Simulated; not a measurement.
Relaxed sheet of SiSnF$_{2}$ (a trial structure of the chair type), cell area A = 17.096 Å²:

```yaml
crystal:
  lattice:
    - [4.44310, 0.00000, 0.00000]
    - [-2.22155, 3.84784, 0.00000]
    - [0.00000, 0.00000, 32.00000]
  periodic: [true, true, false]
  atoms:
    - { symbol: Si, position: [0.33333, 0.66667, 0.51067] }
    - { symbol: Sn, position: [0.66667, 0.33333, 0.48976] }
    - { symbol: F, position: [0.33333, 0.66667, 0.56184] }
    - { symbol: F, position: [0.66667, 0.33333, 0.42898] }
```

These are results of an electronic-structure code, DFT PBE+D3(BJ), scalar-relativistic, plane waves, PAW, not measurements. Settings: cutoff 420 eV, Γ-centred mesh 9×9×1 on the computed 4-atom cell, Gaussian smearing of 0.02 eV; no spin polarisation. The sheet is isolated along c (Coulomb cut-off).

Under biaxial strain, atoms relaxed, stress positive in compression; ΔE is the free energy at this smearing, of which the stress is the derivative:

| strain (%) | σxx (N/m) | σyy (N/m) | ΔE (meV/cell) | thickness (Å) |
| --- | --- | --- | --- | --- |
| -2 | 0.927 | 0.927 | 18.87 | 4.284 |
| +2 | -0.720 | -0.720 | 16.25 | 4.224 |

Problem. Which in-plane elastic constants follow from the stresses?

Solution. With εxx = εyy = ε the tension along x is (C11 + C12)ε. The central difference gives C11 + C12 = (0.927 − (-0.720))/0.04 = 41.2 N/m and C22 + C12 = 41.2 N/m. The layer modulus for a change of area, (C11 + C22 + 2C12)/4, is 20.6 N/m.

Problem. Do the energies agree?

Solution. The second difference [ΔE(−ε) + ΔE(+ε)]/(A·ε²) = (18.87 + 16.25) meV/(17.096 Å² × 0.0004) × 16.02 N/m per eV/Å² = 82.3 N/m should equal C11 + C22 + 2C12 = 82.3 N/m; they differ by 0.1 %, so the two routes agree. The stress in compression and in tension differ in size because of the third-order constants.

Problem. The unstrained thickness between the outer atoms is 4.252 Å. How does it respond?

Solution. d ln t/dε = (4.224 − 4.284)/(4.252 × 0.04) = -0.35: the sheet thins as it is stretched, as its bonds turn towards the plane.

Wall-clock times with 4 atoms in the input, where recorded: PBE+D3(BJ) cell relaxation, 70 s; PBE+D3(BJ) relaxation (5 runs), 72 to 90 s each. They ran on one thread (processor not recorded). This isn't a like-for-like benchmark. The program was a development build.
